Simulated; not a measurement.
Structure: Al3BAs4, ordered on the zincblende lattice (P-4m2) with 8 atoms a cell, at its r2SCAN minimum. It is tetragonal, P-4m2 (No. 115); a = 3.835 Å, c = 11.155 Å in the conventional setting, 20.50 Å³ an atom. B has 4 As at 2.23 Å; As has 2 B at 2.23 Å and 2 Al at 2.43 Å; Al has 4 As at 2.42–2.43 Å; As has 4 Al at 2.42 Å; Al has 4 As at 2.42 Å.

```
B As Al
1.0
     3.83463    0.00000    0.00000
     0.00000    3.83463    0.00000
     0.00000    0.00000   11.15496
B As Al
1 4 3
Direct
  0.00000 0.00000 0.00000
  0.00000 0.50000 0.10152
  0.50000 0.00000 0.36763
  0.00000 0.50000 0.63237
  0.50000 0.00000 0.89848
  0.50000 0.50000 0.23551
  0.00000 0.00000 0.50000
  0.50000 0.50000 0.76449
```

The questions ask for values computed with a plane-wave code on this geometry. Non-magnetic throughout. Whether this structure exists isn't addressed.

Problem. Is there a gap with r2SCAN, and of what kind?

Solution. With r2SCAN the valence top lies at Γ and the conduction bottom at Γ–Z (0.07 of the way from Γ), 1.20 eV higher; the smallest vertical gap, at Γ–Z (0.07 of the way from Γ), is 1.21 eV. Least and direct gap differ so little that the kind isn't settled.

Problem. Estimate the gap with PBE+SOC on 6×6×2.

Solution. With PBE+SOC the valence top lies at Γ and the conduction bottom at Γ–Z (0.07 of the way from Γ), 0.816 eV higher; the smallest vertical gap, at Γ, is 0.817 eV. Least and direct gap differ so little that the kind isn't settled. The gap differs by -0.38 eV from r2SCAN's.

Problem. Estimate the gap with HSE06 on 4×4×2.

Solution. HSE06 gives an indirect gap of 1.597 eV, from Γ to Γ–Z (0.07 of the way from Γ); the least direct gap is 1.597 eV at Γ. Least and direct gap differ so little that the kind isn't settled. The gap differs by +0.40 eV from r2SCAN's.

Problem. Roughly how does the cost of the PBE0 run (4×4×2) compare with r2SCAN's (6×6×2)?

Solution. About 8 times as much (6 core-minutes against 40 core-seconds, on 4 threads of Arm Neoverse V2 (shared host)).

Only the levels marked +SOC include spin-orbit coupling.

Where an edge lies off the special points, it is a point of the mesh or the k point where a search put PBE's edge or least direct gap, reused for the other functionals, whose own edges may lie a little apart.

The meshes of the hybrids are coarse, so their gaps aren't converged to the digits shown.

PBE's own run along the path (0.91 eV) came before the search for the edges and missed one, so it isn't listed.
